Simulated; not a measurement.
An input (plane waves, PAW) for CsCl-type SrTe that has something wrong with it:

```yaml
crystal:
  lattice:
    - [4.0774882049, 0.0, 0.0]
    - [0.0, 4.0774882049, 0.0]
    - [0.0, 0.0, 4.0774882049]
  atoms:
    - { symbol: Sr, position: [0.0, 0.0, 0.0] }
    - { symbol: Te, position: [0.5, 0.5, 0.5] }
basis:
  ecutwfc: 500
  ecutrho_ratio: 4
kpoints:
  mp_grid: { grid: [8, 8, 8] }
hamiltonian:
  xc: r2scan
  hubbard: { sites: [{ species: Te, l: f, u_eff: 30.0 }] }
scf:
  occupations: { method: gaussian, width: 0.05 }
  max_iter: 100
output:
  forces: true
  stress: true
```

Launched as:
```sh
dft run input.yaml --threads 2 --pin off --max-ram 2662MiB --backend cpu --events-out ev --progress --plain --runs-dir out
```

**Question.** What is wrong with it?

**Answer.** A U on a shell that isn't there. Against the sound input: hamiltonian.hubbard: {"sites": [{"species": "Te", "l": "f", "u_eff": 30.0}]} (the cap on iterations is only a precaution).

What the program printed:

```
Error: inconsistent input (hamiltonian.hubbard.sites[].l, hamiltonian.hubbard.sites[].shell): the file of Te doesn't list 4f, and it can't be added: PBE doesn't bind the shell 4f of the free atom, whose level lies at +1.11 eV. Type an atom or ion with it (hamiltonian.pseudopotentials.projection_atoms), take another file or name another shell
```

The input was refused before any iteration.  The run before the change (r²SCAN, 500 eV, 8×8×8 mesh) gave:

```tsv
run	P (GPa)	gap on the mesh (eV)	cell moment (μB)	largest force component (eV/Å)
sound	0.0	0.91	–	0.000
```

This is a trial structure: the heavier alkaline earths' oxides and chalcogenides take the rock-salt structure.

Of that run: Kohn–Sham gaps of semilocal functionals lie under measured ones, often by a third or more.
